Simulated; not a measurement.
All cells: G0W0@PBE, full frequency by contour deformation, hard PAW set made for 700 eV, band sums completed; response cutoff 200 eV, empty bands to 110 eV before completion, primitive cells on a 4×4×4 mesh, no spin-orbit coupling. Band edges are those of the mesh. The build that completes the sums treats q → 0 its own way. The mesh is coarse, the sums aren't at the basis limit and many cells are compressed or hypothetical, so the values aren't those of the ambient crystals.

**Question.** Which cell has the electronic dielectric constant on this mesh equal to 5.5?
A.
```yaml
crystal:
  lattice:
    - [0.00000, 2.93000, 2.93000]
    - [2.93000, 0.00000, 2.93000]
    - [2.93000, 2.93000, 0.00000]
  atoms:
    - { symbol: Bi, position: [0.00000, 0.00000, 0.00000] }
    - { symbol: F, position: [0.25000, 0.25000, 0.25000] }
    - { symbol: F, position: [0.50000, 0.50000, 0.50000] }
    - { symbol: F, position: [0.75000, 0.75000, 0.75000] }
```
B.
```cif
data_structure
_symmetry_space_group_name_H-M 'P 1'
_symmetry_Int_Tables_number 1
_cell_length_a 3.4083
_cell_length_b 3.4083
_cell_length_c 3.4083
_cell_angle_alpha 60.000
_cell_angle_beta 60.000
_cell_angle_gamma 60.000
_cell_volume 28.00
loop_
_atom_site_label
_atom_site_type_symbol
_atom_site_fract_x
_atom_site_fract_y
_atom_site_fract_z
_atom_site_occupancy
Be1 Be 0.00000 0.00000 0.00000 1
S1 S 0.25000 0.25000 0.25000 1
```
C.
```
Zr O
1.0
     0.00000    2.47040    2.47040
     2.47040    0.00000    2.47040
     2.47040    2.47040    0.00000
Zr O
1 2
Direct
  0.00000 0.00000 0.00000
  0.25000 0.25000 0.25000
  0.75000 0.75000 0.75000
```
D.
```yaml
crystal:
  lattice:
    - [0.00000, 2.85640, 2.85640]
    - [2.85640, 0.00000, 2.85640]
    - [2.85640, 2.85640, 0.00000]
  atoms:
    - { symbol: Ca, position: [0.00000, 0.00000, 0.00000] }
    - { symbol: Se, position: [0.50000, 0.50000, 0.50000] }
```

**Answer.** C. The others: CaSe 6.4, BiF3 4.6, BeS 5.8.

This ran on a trial build of the method. Model cells at fixed atoms, which needn't be the relaxed known crystals. Coarse meshes can put the dielectric constant off by a tenth and more.
